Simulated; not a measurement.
# Mo2C — ⁹⁷Mo nuclear quadrupole resonance

Cell: a COD entry whose atoms were relaxed with PBE, the cell held.

```cif
data_Mo2C
_symmetry_space_group_name_H-M 'Pbcn'
_symmetry_Int_Tables_number 60
_cell_length_a 4.7350
_cell_length_b 6.0250
_cell_length_c 5.2100
_cell_angle_alpha 90.000
_cell_angle_beta 90.000
_cell_angle_gamma 90.000
loop_
_atom_site_label
_atom_site_type_symbol
_atom_site_symmetry_multiplicity
_atom_site_Wyckoff_symbol
_atom_site_fract_x
_atom_site_fract_y
_atom_site_fract_z
Mo Mo 8 d 0.2455 0.1221 0.0796
C C 4 c 0.0000 0.3770 0.2500
```

One atom of each set is listed.

All values are calculated (DFT, PBEsol, plane waves and PAW, scalar-relativistic, 420 eV cutoff, Γ-centred 9×7×9 k-points, Fermi–Dirac smearing 0.05 eV), not measured.

⁹⁷Mo: I = 5/2, Q = 255.0 mb (year-2017 value). Static lattice, zero field.

Problem. Predict the zero-field ⁹⁷Mo lines of each site.

Solution. For I = 5/2 and η = 0 the lines are 3|C_Q|/20 and twice that; η pulls their ratio below 2.

| site | atoms | V_zz (10²¹ V/m²) | C_Q (MHz) | η | line frequencies (MHz) |
| --- | --- | --- | --- | --- | --- |
| Mo | 8 | -5.80 | -35.8 | 0.54 | 6.84, 10.2 |

Problem. And for 95Mo (I = 5/2, Q = -22.00 mb) on Mo?

Solution. C_Q scales with Q to 3.09 MHz, with lines at 0.590, 0.881 MHz.

At this cell the principal stresses reach 5 GPa in size with PBEsol, which can matter for small gradients. With no gap above 0.1 eV, as in a metal, the gradients can converge slowly in k. Without spin–orbit coupling (the program notes it for Mo) the gradients can shift by some per cent, and by up to a factor of two, as the program warns.

The run took 10 s of wall time (36 s of CPU time) and 1.1 GiB at its peak, on 4 threads of Intel Xeon 6975P-C (Granite Rapids) (x86_64; 16 cores open to the job, memory cap 8.0 GiB, no GPU), a shared host with a load of 0.1 a core.
